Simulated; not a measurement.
Computed with DFT PBE, scalar-relativistic, plane waves, PAW. Settings: cutoff 420 eV, Γ-centred meshes spaced at most about 0.3 Å⁻¹, and about 0.25 Å⁻¹ or finer for metals (2π included), Gaussian smearing. No spin polarisation.

Temperature and zero-point effects are left out.

Compare these two cells of Zr3AlN4, each relaxed at this level.

A.

```yaml
crystal:
  lattice:
    - [3.43707, 0.00000, 0.00000]
    - [0.00000, 3.43707, 0.00000]
    - [0.00000, 0.00000, 9.63348]
  atoms:
    - { symbol: Zr, position: [0.50000, 0.50000, 0.23945] }
    - { symbol: Zr, position: [0.00000, 0.00000, 0.50000] }
    - { symbol: Zr, position: [0.50000, 0.50000, 0.76055] }
    - { symbol: Al, position: [0.00000, 0.00000, 0.00000] }
    - { symbol: N, position: [0.50000, 0.00000, 0.10170] }
    - { symbol: N, position: [0.00000, 0.50000, 0.36347] }
    - { symbol: N, position: [0.50000, 0.00000, 0.63653] }
    - { symbol: N, position: [0.00000, 0.50000, 0.89830] }
```

B.

```yaml
crystal:
  lattice:
    - [3.12003, 0.00000, 0.00000]
    - [-1.56001, 2.70202, 0.00000]
    - [0.00000, 0.00000, 10.86444]
  atoms:
    - { symbol: Zr, position: [0.33333, 0.66667, 0.75412] }
    - { symbol: Zr, position: [0.33333, 0.66667, 0.24588] }
    - { symbol: Zr, position: [0.66667, 0.33333, 0.50000] }
    - { symbol: Al, position: [0.66667, 0.33333, 0.00000] }
    - { symbol: N, position: [0.00000, 0.00000, 0.62724] }
    - { symbol: N, position: [0.00000, 0.00000, 0.11422] }
    - { symbol: N, position: [0.00000, 0.00000, 0.88578] }
    - { symbol: N, position: [0.00000, 0.00000, 0.37276] }
```

**Question.** Which is lower in energy, and by how much?

**Answer.** B is lower, by 99 meV/atom. A has Zr and Al ordered on zinc blende sites, space group P-4m2 (No. 115), 14.2 Å³/atom and no gap on its mesh; B has space group P-6m2 (No. 187), 11.4 Å³/atom and no gap. Counting N atoms around Al and Zr (those within 1.25 times the shortest such distance or 1.15 times the sum of covalent radii), A has Zr 4, Al 4 and B has Zr 6, Al 6. The denser one is the lower, and pressure would at first widen the difference. Both come from invented guesses. The lowest form computed isn't among them: it has Zr and Al ordered on rock salt sites, space group I4/mmm (No. 139), 11.5 Å³/atom and lies 110 meV/atom below the best shown.

A magnetic state wasn't ruled out in cells without spin, among them P-4m2, P-6m2. Cells relaxed within their symmetry can be saddle points. Some structure types and database cells were kept out of the candidates from the start, so a known form may be missing.
